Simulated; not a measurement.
All numbers below come from DFT PBE, scalar-relativistic, plane waves, PAW. Settings: cutoff 420 eV, Γ-centred meshes spaced at most about 0.3 Å⁻¹, and about 0.25 Å⁻¹ or finer for metals (2π included), Gaussian smearing. No spin polarisation.

These are static total energies at zero pressure.

Two forms of CdSn2O3 were relaxed alike.

A. Space group P6/mmm (No. 191), hexagonal, a = 6.086 Å, c = 3.073 Å. Around Cd lie 6 O at 3.04 Å and 2 Cd at 3.07 Å; Sn is surrounded by 6 O at 2.33 Å; O is surrounded by 4 Sn at 2.33 Å, 2 Cd at 3.04 Å and 6 O at 3.04–3.07 Å.

B. Space group P3m1 (No. 156), trigonal, a = 5.827 Å, c = 7.604 Å. Cd on its first site is surrounded by 6 O at 3.01 Å, 1 Cd at 3.17 Å, 6 Sn at 3.38–3.47 Å and 6 O at 3.44 Å; around Cd on its second site lie 1 Cd at 3.17 Å, 6 O at 3.21 Å and 3 Sn at 3.37 Å; Sn on its first site is surrounded by 3 O at 2.17 Å; Sn on its second site is surrounded by 3 O at 2.07 Å and 3 O at 2.22 Å; O on its first site is surrounded by 3 Sn at 2.08–2.22 Å, 3 O at 2.59–2.68 Å and 2 Cd at 3.01 Å; 3 more sites not described.

Problem. Which form is favoured at zero pressure, and by what margin per atom?

Solution. B is lower, by 171 meV/atom. A has space group P6/mmm (No. 191), 16.4 Å³/atom and no gap on its mesh; B has space group P3m1 (No. 156), 18.6 Å³/atom and a gap of 0.70 eV. Counting O atoms around Cd and Sn (those within 1.25 times the shortest such distance or 1.15 times the sum of covalent radii, 1.27 where that leaves under three; the shortest distance is added where it exceeds 1.18 times the sum of covalent radii; a slash parts the counts of unlike sites), A has Cd 6 from 3.0 Å, Sn 6 and B has Cd 6 from 3.2 Å/6+6 from 3.0 Å, Sn 3/6. Origin: A, invented; B, invented, then shaken at random and relaxed again. Shaken at random and relaxed again, A falls into B, 171 meV/atom lower, so it is a saddle point or a shallow minimum.

No dispersion correction is applied, so the spacing and binding between layers, chains or molecules are poorly described (P3m1), and this can change margins and order among such cells. Kohn–Sham gaps at this level usually fall short of measured ones. Cells without such a test can be saddle points.
